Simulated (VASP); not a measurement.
# BaF2 (Fm-3m) in VASP: further runs

The runs below take BaF2 through band structure, with LDA.

Everything below comes from runs of VASP 6.6.1. Logs are shortened: lines on timing, memory, paths and dates and some standing lists are left out, and cuts for length are marked.

## Step 1: The structure

It takes space group Fm-3m (No. 225, cubic). Conventional cell: a = 6.086 Å, b = 6.086 Å, c = 6.086 Å, α = 90.00°, β = 90.00°, γ = 90.00°. Ba (site symmetry m-3m) has 8 F at 2.64 Å as nearest neighbours. F (site symmetry -43m) is surrounded by 4 Ba at 2.64 Å.

The cell was built by a generator and needn't be a form met in nature.

## Step 2: Band structure, LDA

File INCAR:

```
ALGO     = Fast           # electronic algorithm
EDIFF    = 1E-7           # SCF threshold, eV
ENCUT    = 520            # plane-wave cutoff, eV
GGA      = CA             # functional
ISIF     = 2              # what is computed and relaxed
ISMEAR   = 0              # smearing method
LASPH    = True           # aspherical terms in the spheres
LCHARG   = False          # write CHGCAR
LREAL    = False          # projectors in reciprocal space
LWAVE    = False          # write WAVECAR
NELM     = 100            # most SCF steps
PREC     = Accurate       # precision mode
SIGMA    = 0.02           # smearing width, eV
```

File KPOINTS:

```
k-points
0
Gamma
  8 8 8
```

File POSCAR:

```
BaF2                                    
1.0
    0.0000000000      3.0430292699      3.0430292699
    3.0430292699     -0.0000000000      3.0430292699
    3.0430292699      3.0430292699     -0.0000000000
  Ba              F             
     1     2
Direct
     0.0000000000000000    0.0000000000000000    0.0000000000000000
     0.2500000000000000    0.2500000000000000    0.2500000000000000
     0.7500000000000000    0.7500000000000000    0.7500000000000000
```

File KPOINTS_OPT:

```
path GXWKGLUWLK,UX
15
line-mode
reciprocal
 0.0000000000  0.0000000000  0.0000000000  G
 0.5000000000  0.0000000000  0.5000000000  X

 0.5000000000  0.0000000000  0.5000000000  X
 0.5000000000  0.2500000000  0.7500000000  W

 0.5000000000  0.2500000000  0.7500000000  W
 0.3750000000  0.3750000000  0.7500000000  K

 0.3750000000  0.3750000000  0.7500000000  K
 0.0000000000  0.0000000000  0.0000000000  G

 0.0000000000  0.0000000000  0.0000000000  G
 0.5000000000  0.5000000000  0.5000000000  L

 0.5000000000  0.5000000000  0.5000000000  L
 0.6250000000  0.2500000000  0.6250000000  U

 0.6250000000  0.2500000000  0.6250000000  U
 0.5000000000  0.2500000000  0.7500000000  W

 0.5000000000  0.2500000000  0.7500000000  W
 0.5000000000  0.5000000000  0.5000000000  L

 0.5000000000  0.5000000000  0.5000000000  L
 0.3750000000  0.3750000000  0.7500000000  K

 0.6250000000  0.2500000000  0.6250000000  U
 0.5000000000  0.0000000000  0.5000000000  X
```

Potentials or basis: VASP PAW LDA potentials, release 64 (Ba_sv, F).

Run with:

```
cat potpaw_LDA.64/Ba_sv/POTCAR potpaw_LDA.64/F/POTCAR > POTCAR
mpirun -np 1 vasp_std > vasp.out
```

OUTCAR:

```text
EDIFF = 1E-7
   ENCUT = 520
   GGA = CA
   ISIF = 2
   ISMEAR = 0
   LASPH = True
   LREAL = False
   NELM = 100
   PREC = Accurate

 ion  position               nearest neighbor table
   1  0.000  0.000  0.000-   3 2.64   3 2.64   3 2.64   2 2.64   3 2.64   2 2.64   2 2.64   2 2.64

   2  0.250  0.250  0.250-   1 2.64   1 2.64   1 2.64   1 2.64
   3  0.750  0.750  0.750-   1 2.64   1 2.64   1 2.64   1 2.64

  LATTYP: Found a face centered cubic cell.
 ALAT       =     6.0860585398

  Lattice vectors:

 A1 = (   0.0000000000,   3.0430292699,   3.0430292699)
 A2 = (   3.0430292699,   0.0000000000,   3.0430292699)
 A3 = (   3.0430292699,   3.0430292699,   0.0000000000)

Analysis of symmetry for initial positions (statically):
=====================================================================
 Subroutine PRICEL returns:
 Original cell was already a primitive cell.

 Routine SETGRP: Setting up the symmetry group for a
 face centered cubic supercell.

 Subroutine GETGRP returns: Found 48 space group operations
 (whereof 48 operations were pure point group operations)
 out of a pool of 48 trial point group operations.

The static configuration has the point symmetry O_h .

Analysis of symmetry for dynamics (positions and initial velocities):
=====================================================================
 Subroutine PRICEL returns:
 Original cell was already a primitive cell.

 Routine SETGRP: Setting up the symmetry group for a
 face centered cubic supercell.

 Subroutine GETGRP returns: Found 48 space group operations
 (whereof 48 operations were pure point group operations)
 out of a pool of 48 trial point group operations.

The dynamic configuration has the point symmetry O_h .

 Subroutine INISYM returns: Found 48 space group operations
 (whereof 48 operations are pure point group operations),
 and found     1 'primitive' translations

----------------------------------------------------------------------------------------

                                     Primitive cell

  volume of cell :      56.3571

  direct lattice vectors                    reciprocal lattice vectors
     0.000000000  3.043029270  3.043029270    -0.164309954  0.164309954  0.164309954
     3.043029270  0.000000000  3.043029270     0.164309954 -0.164309954  0.164309954
[... 87 lines left out ...]
   EDIFF  = 0.1E-06   stopping-criterion for ELM
   LREAL  =      F    real-space projection
   EDIFFG = 0.1E-05   stopping-criterion for IOM
   NSW    =      0    number of steps for IOM
   IBRION =     -1    ionic relax: 0-MD 1-quasi-New 2-CG
   NFREE  =      0    steps in history (QN), initial steepest desc. (CG)
   ISIF   =      2    stress and relaxation
   ISYM   =      2    0-nonsym 1-usesym 2-fastsym
   POTIM  = 0.5000    time-step for ionic-motion
   TEBEG  =    0.0;   TEEND  =   0.0 temperature during run
   PSTRESS=    0.0 pullay stress
   NELECT =      24.0000    total number of electrons
   NUPDOWN=      -1.0000    fix difference up-down
   EMIN   =  10.00;   EMAX   =-10.00  energy-range for DOS
   EFERMI =   0.00;   METHOD = LEGACY
   ISMEAR =     0;   SIGMA  =   0.02  broadening in eV -4-tet -1-fermi 0-gaus
   EFERMI_NEDOS =   21; number of points for ismear=-14 and -15
   IALGO  =     68    algorithm
   IMIX   =      4    mixing-type and parameters
     AMIX     =   0.40;   BMIX     =  1.00
     AMIX_MAG =   1.60;   BMIX_MAG =  1.00
  volume/ion in A,a.u.               =      18.79       126.77
  Fermi-wavevector in a.u.,A,eV,Ry     =   1.231674  2.327526 20.640323  1.517021
  Thomas-Fermi vector in A             =   2.366474
   LORBIT       =      0    0 simple, 1 ext, 2 COOP (PROOUT), +10 PAW based schemes
   GGA     = CA    functional components
   LHFCALC =     F    Hartree Fock is set to
   AEXX    =    0.0000 exact exchange contribution
   IVDW    =     0    specifies the selected vdW correction
   LEPSILON=     F    determine dielectric tensor
   LRPA    =     F    only Hartree local field effects (RPA)
 non-spin polarized calculation
 RMM-DIIS sequential band-by-band and
 Gauss-broadening in eV      SIGMA  =   0.02
  energy-cutoff  :      520.00
  volume of cell :       56.36
 maximum number of plane-waves:      1540
   NGX = 17   NGY = 17   NGZ = 17

 number of electron      24.0000012 magnetization

 Free energy of the ion-electron system (eV)
  ---------------------------------------------------
  ext. energy  EPLUGINS =         0.00000000
  ---------------------------------------------------
  free energy    TOTEN  =       -18.62585568 eV

  energy without entropy =      -18.62585568  energy(sigma->0) =      -18.62585568

 E-fermi :  -2.1078     XC(G=0):  -9.5919

 val. band max:       -2.2113120355   @ k =  -0.2500   0.2500   0.0000
 cond. band min:       4.3962767924   @ k =   0.0000   0.0000   0.0000
 fundamental gap:      6.6075888279
 Fermi energy:        -2.1077783475

 k-point     1 :       0.0000    0.0000    0.0000
  band No.  band energies     occupation
      1     -25.0264      2.00000
      2     -20.8128      2.00000
      3     -20.6953      2.00000
      4      -9.8012      2.00000
      5      -9.8012      2.00000
      6      -9.8012      2.00000
[... 433 lines left out ...]
      3     -20.9963      2.00000
      4     -10.1877      2.00000
      5      -9.9809      2.00000
      6      -9.9777      2.00000
[... 8 lines left out ...]
     15       7.4980      0.00000
     16       8.2565      0.00000

 [... further k-points ...]

------------------------ aborting loop because EDIFF is reached ----------------------------------------

  FORCE on cell =-STRESS in cart. coord.  units (eV):
  Direction    XX          YY          ZZ          XY          YZ          ZX
  --------------------------------------------------------------------------------------
  -------------------------------------------------------------------------------------
  Total        0.0423257      0.0423257      0.0423257      0.0000000      0.0000000      0.0000000
  in kB        1.2032789      1.2032789      1.2032789      0.0000000      0.0000000      0.0000000
  external PRESSURE =       1.2032789 kB  Pullay stress =       0.0000000 kB

 VOLUME and BASIS-vectors are now :
 -----------------------------------------------------------------------------
  energy-cutoff  :      520.00
  volume of cell :       56.36
      direct lattice vectors                 reciprocal lattice vectors
     0.000000000  3.043029270  3.043029270    -0.164309954  0.164309954  0.164309954
     3.043029270  0.000000000  3.043029270     0.164309954 -0.164309954  0.164309954
     3.043029270  3.043029270  0.000000000     0.164309954  0.164309954 -0.164309954

 POSITION                                       TOTAL-FORCE (eV/Angst)
 -----------------------------------------------------------------------------------
      0.00000      0.00000      0.00000        -0.000000      0.000000     -0.000000
      1.52151      1.52151      1.52151         0.000000     -0.000000      0.000000
      4.56454      4.56454      4.56454        -0.000000      0.000000      0.000000
 -----------------------------------------------------------------------------------
    total drift:                               -0.000000     -0.000000      0.000000

  FREE ENERGIE OF THE ION-ELECTRON SYSTEM (eV)
  ---------------------------------------------------
  free  energy   TOTEN  =       -18.6258556837 eV

  energy  without entropy=      -18.6258556837  energy(sigma->0) =      -18.62585568
```

Wall time 49 s (1 thread of Intel Xeon Platinum 8488C (Sapphire Rapids), shared host); peak memory 0.18 GiB.

What came out:

```
Free energy             : -18.6259 eV
Pressure                : 0.1 GPa
Band gap on the k mesh  : 6.61 eV, indirect (least direct gap 6.73 eV)
Band gap along the path : 6.61 eV, indirect (least direct gap 6.73 eV)
```

Levels at the corners of the path, in eV from the valence-band top:
| point | band 8 | band 9 | band 10 | band 11 | band 12 | band 13 | band 14 | band 15 | band 16 |
| --- | --- | --- | --- | --- | --- | --- | --- | --- | --- |
| Γ | -1.75 | -1.75 | -0.13 | -0.13 | -0.13 | 6.61 | 9.25 | 9.25 | 11.76 |
| X | -0.47 | -0.47 | -0.30 | -0.30 | -0.21 | 7.07 | 9.15 | 10.97 | 12.37 |
| X | -0.47 | -0.47 | -0.30 | -0.30 | -0.21 | 7.07 | 9.15 | 10.97 | 12.37 |
| W | -0.64 | -0.41 | -0.39 | -0.39 | -0.27 | 7.38 | 9.94 | 10.08 | 10.08 |
| W | -0.64 | -0.41 | -0.39 | -0.39 | -0.27 | 7.38 | 9.94 | 10.08 | 10.08 |
| K | -0.67 | -0.57 | -0.34 | -0.28 | -0.23 | 7.36 | 9.54 | 10.09 | 10.93 |
| K | -0.67 | -0.57 | -0.34 | -0.28 | -0.23 | 7.36 | 9.54 | 10.09 | 10.93 |
| Γ | -1.75 | -1.75 | -0.13 | -0.13 | -0.13 | 6.61 | 9.25 | 9.25 | 11.76 |
| Γ | -1.75 | -1.75 | -0.13 | -0.13 | -0.13 | 6.61 | 9.25 | 9.25 | 11.76 |
| L | -1.30 | -0.78 | -0.38 | -0.18 | -0.18 | 9.26 | 9.26 | 9.27 | 9.56 |
| L | -1.30 | -0.78 | -0.38 | -0.18 | -0.18 | 9.26 | 9.26 | 9.27 | 9.56 |
| U | -0.67 | -0.57 | -0.34 | -0.28 | -0.23 | 7.36 | 9.54 | 10.09 | 10.93 |
| U | -0.67 | -0.57 | -0.34 | -0.28 | -0.23 | 7.36 | 9.54 | 10.09 | 10.93 |
| W | -0.64 | -0.41 | -0.39 | -0.39 | -0.27 | 7.38 | 9.94 | 10.08 | 10.08 |
| W | -0.64 | -0.41 | -0.39 | -0.39 | -0.27 | 7.38 | 9.94 | 10.08 | 10.08 |
| L | -1.30 | -0.78 | -0.38 | -0.18 | -0.18 | 9.26 | 9.26 | 9.27 | 9.56 |
| L | -1.30 | -0.78 | -0.38 | -0.18 | -0.18 | 9.26 | 9.26 | 9.27 | 9.56 |
| K | -0.67 | -0.57 | -0.34 | -0.28 | -0.23 | 7.36 | 9.54 | 10.09 | 10.93 |
| U | -0.67 | -0.57 | -0.34 | -0.28 | -0.23 | 7.36 | 9.54 | 10.09 | 10.93 |
| X | -0.47 | -0.47 | -0.30 | -0.30 | -0.21 | 7.07 | 9.15 | 10.97 | 12.37 |

Caveat: spin-orbit coupling is left out, which moves the levels of the heavy elements. Expect the measured gap to be larger: semilocal functionals such as LDA lack the derivative discontinuity.

## Step 3: Band structure, LDA

File INCAR:

```
SYSTEM = BaF2
PREC = Accurate ; ENCUT = 520
EDIFF = 1E-7 ; ISMEAR = 0
SIGMA = 0.02 ; LREAL = .FALSE.
LASPH = .TRUE. ; NELM = 100
ALGO = Normal ; ISIF = 2
LWAVE = .FALSE. ; LCHARG = .FALSE.
GGA = CA
```

File KPOINTS:

```
regular mesh
0
G
  8 8 8
  0 0 0
```

File POSCAR:

```
BaF2                                    
1.0
   -0.0000000000      3.0429586377      3.0429586377
    3.0429586377      0.0000000000      3.0429586377
    3.0429586377      3.0429586377     -0.0000000000
  Ba              F             
     1     2
Direct
     0.0000000000000000    0.0000000000000000    0.0000000000000000
     0.2500000000000000    0.2500000000000000    0.2500000000000000
     0.7500000000000000    0.7500000000000000    0.7500000000000000
```

Changes to KPOINTS_OPT since step 2:

```diff
@@ -1,3 +1,3 @@
 path GXWKGLUWLK,UX
-15
+20
 line-mode
```

Potentials or basis: VASP PAW LDA potentials, release 64 (Ba_sv, F).

Run with:

```
cat potpaw_LDA.64/Ba_sv/POTCAR potpaw_LDA.64/F/POTCAR > POTCAR
mpirun -np 1 vasp_std > vasp.out
```

It took 96 s on 1 thread of AMD EPYC 7R13 (Zen 3), shared host; peak memory 0.16 GiB.

The run converged. Its results:

```
Free energy             : -18.6258 eV
Pressure                : 0.1 GPa
Band gap on the k mesh  : 6.61 eV, indirect (least direct gap 6.73 eV)
Band gap along the path : 6.61 eV, indirect (least direct gap 6.73 eV)
```

Levels at the corners of the path, in eV from the valence-band top:
| point | band 9 | band 10 | band 11 | band 12 | band 13 | band 14 | band 15 | band 16 |
| --- | --- | --- | --- | --- | --- | --- | --- | --- |
| Γ | -1.75 | -0.13 | -0.13 | -0.13 | 6.61 | 9.25 | 9.25 | 11.76 |
| X | -0.47 | -0.30 | -0.30 | -0.21 | 7.07 | 9.15 | 10.97 | 12.37 |
| X | -0.47 | -0.30 | -0.30 | -0.21 | 7.07 | 9.15 | 10.97 | 12.37 |
| W | -0.41 | -0.39 | -0.39 | -0.27 | 7.38 | 9.94 | 10.08 | 10.08 |
| W | -0.41 | -0.39 | -0.39 | -0.27 | 7.38 | 9.94 | 10.08 | 10.08 |
| K | -0.57 | -0.34 | -0.28 | -0.23 | 7.36 | 9.54 | 10.09 | 10.93 |
| K | -0.57 | -0.34 | -0.28 | -0.23 | 7.36 | 9.54 | 10.09 | 10.93 |
| Γ | -1.75 | -0.13 | -0.13 | -0.13 | 6.61 | 9.25 | 9.25 | 11.76 |
| Γ | -1.75 | -0.13 | -0.13 | -0.13 | 6.61 | 9.25 | 9.25 | 11.76 |
| L | -0.78 | -0.38 | -0.18 | -0.18 | 9.26 | 9.26 | 9.27 | 9.56 |
| L | -0.78 | -0.38 | -0.18 | -0.18 | 9.26 | 9.26 | 9.27 | 9.56 |
| U | -0.57 | -0.34 | -0.28 | -0.23 | 7.36 | 9.54 | 10.09 | 10.93 |
| U | -0.57 | -0.34 | -0.28 | -0.23 | 7.36 | 9.54 | 10.09 | 10.93 |
| W | -0.41 | -0.39 | -0.39 | -0.27 | 7.38 | 9.94 | 10.08 | 10.08 |
| W | -0.41 | -0.39 | -0.39 | -0.27 | 7.38 | 9.94 | 10.08 | 10.08 |
| L | -0.78 | -0.38 | -0.18 | -0.18 | 9.26 | 9.26 | 9.27 | 9.56 |
| L | -0.78 | -0.38 | -0.18 | -0.18 | 9.26 | 9.26 | 9.27 | 9.56 |
| K | -0.57 | -0.34 | -0.28 | -0.23 | 7.36 | 9.54 | 10.09 | 10.93 |
| U | -0.57 | -0.34 | -0.28 | -0.23 | 7.36 | 9.54 | 10.09 | 10.93 |
| X | -0.47 | -0.30 | -0.30 | -0.21 | 7.07 | 9.15 | 10.97 | 12.37 |

Caveat: spin-orbit coupling is left out, which moves the levels of the heavy elements.
